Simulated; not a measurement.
CoP:

```
Co P
1.0
     2.73911    0.00000    0.00000
     0.00000    2.73911    0.00000
     0.00000    0.00000    2.96042
Co P
1 1
Direct
  0.00000 0.00000 0.00000
  0.50000 0.50000 0.50000
```

The cell was built by a generator and needn't be a form met in nature.

Base run:

```yaml
Program: an electronic-structure code
Functional: r2SCAN
Potentials_or_basis: built-in PAW
Cutoff: "500 eV (not typed: the program's choice for these potentials)"
k_mesh: 10 × 10 × 9
Occupations: fermi-dirac, width 0.05 eV
Spin: collinear spin, ferromagnetic start
Starting_moments: "[2.0, 0.0] μB"
Hubbard_terms: Co d U = 3 eV
```

Its results: band gap on the k mesh none (metal or under the smearing width); pressure 7.8 GPa; net moment 1.36 μB per cell; site moments Co +1.45; P +0.05 μB.

Problem. After a change of settings the same cell gave: band gap on the k mesh none (metal or under the smearing width); pressure 10.1 GPa; net moment 1.36 μB per cell; site moments Co +1.47; P +0.04 μB. Which change was it?
A. hubbard terms from Co d U = 3 eV to none; hubbard projectors from ortho-atomic (the default) to none
B. hubbard terms from Co d U = 3 eV to Co d U = 6 eV
C. hubbard terms from Co d U = 3 eV to Co d U = 4 eV

Solution. C.

Caveats: the magnetic or orbital state may not be the lowest; a cell with one magnetic atom can't hold antiferromagnetic order, which such compounds often take; the PAW data sets come from PBE, with cores solved anew for the run's functional, which leaves a small shift of forces and pressure; the U is typed as a test and isn't derived for this compound.

Runs at the PBE level aren't shown here.

Run times: 7 timed runs behind this (inputs of 2 atoms) took 19 s to 2.7 min of wall time each (median 23 s), on 2 threads of Arm Neoverse V1. Launch command: `dft run input.yaml --threads 2 --pin off --max-ram 5632MiB --backend cpu --events-out ev --progress --plain --runs-dir out`. The hosts were shared, and the program was a development build.
